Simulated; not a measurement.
Computed with an electronic-structure code, DFT PBE, scalar-relativistic, plane waves, PAW. Settings: cutoff 420 eV, Γ-centred meshes spaced at most about 0.3 Å⁻¹, and about 0.25 Å⁻¹ or finer for metals (2π included), Gaussian smearing. Spin is collinear in cells that carry moments; the others ran without spin or lost their moments.

Each guess is relaxed in cell and atoms at zero pressure, on a coarse mesh first where it starts far from rest and then on a converged one. The steps can't lower the symmetry of the start, but it can rise. Energies are static (0 K, no zero-point motion).

Two unrelaxed guesses for InReS4:

A. (collinear spin from parallel moments)

```cif
data_structure
_symmetry_space_group_name_H-M 'P-6m2'
_symmetry_Int_Tables_number 187
_cell_length_a 5.9696
_cell_length_b 5.9696
_cell_length_c 4.5237
_cell_angle_alpha 90.000
_cell_angle_beta 90.000
_cell_angle_gamma 120.000
_cell_volume 139.61
loop_
_atom_site_label
_atom_site_type_symbol
_atom_site_symmetry_multiplicity
_atom_site_Wyckoff_symbol
_atom_site_fract_x
_atom_site_fract_y
_atom_site_fract_z
_atom_site_occupancy
In1 In 1 a 0.00000 0.00000 0.00000 1
Re1 Re 1 e 0.66667 0.33333 0.00000 1
S1 S 1 c 0.33333 0.66667 0.00000 1
S2 S 3 k 0.66417 0.83208 0.50000 1
```

B. (collinear spin from parallel moments)

```cif
data_structure
_symmetry_space_group_name_H-M 'P4/mmm'
_symmetry_Int_Tables_number 123
_cell_length_a 3.4398
_cell_length_b 3.4398
_cell_length_c 12.0305
_cell_angle_alpha 90.000
_cell_angle_beta 90.000
_cell_angle_gamma 90.000
_cell_volume 142.35
loop_
_atom_site_label
_atom_site_type_symbol
_atom_site_symmetry_multiplicity
_atom_site_Wyckoff_symbol
_atom_site_fract_x
_atom_site_fract_y
_atom_site_fract_z
_atom_site_occupancy
In1 In 1 a 0.00000 0.00000 0.00000 1
Re1 Re 1 d 0.50000 0.50000 0.50000 1
S1 S 2 h 0.50000 0.50000 0.17034 1
S2 S 2 g 0.00000 0.00000 0.65261 1
```

Question: Do they relax into the same structure? If not, which is lower?

Answer: No. B ends lower, by 1.09 eV/atom. A: P-6m2 at 23.3 Å³/atom → P-6m2 at 22.4 Å³/atom; B: P4/mmm at 23.7 Å³/atom → P4/mmm at 21.1 Å³/atom. Counting S atoms around In and Re (those within 1.25 times the shortest such distance or 1.15 times the sum of covalent radii; the shortest distance is added where it is long for a bond), the end of A has In 6, Re 15 from 3.8 Å and the end of B has In 8, Re 8. End of A. Conventional cell: a = 6.864 Å, c = 3.295 Å. In is surrounded by 6 S at 2.63 Å; Re has 2 Re at 3.29 Å; S on a site of symmetry -6m2 has 6 S at 2.52 Å; 1 more site not described. End of B. Conventional cell: a = 3.033 Å, c = 13.770 Å. In has 8 S at 2.74 Å and 4 In at 3.03 Å; Re has 8 S at 2.58 Å and 4 Re at 3.03 Å; around S on its first site lie 4 In at 2.74 Å, 4 S at 3.03 Å and 1 S at 3.41 Å; 1 more site not described.

Ends held by symmetry can be saddle points. Neither end is the lowest form computed: that has In and Re ordered on fluorite sites, space group P4/mmm (No. 123) and lies 200 meV/atom below the better end. Even the lowest of the cells shown lies +0.20 eV/atom against the elements. Weakly bound directions are ill-defined at this level, which has no dispersion term (P4/mmm), and this can change margins and order among such cells. Spin–orbit coupling, which can matter for Re, is left out. Another magnetic order may lie lower. Some candidate types were left out of the draw beforehand, so a known form may be missing.
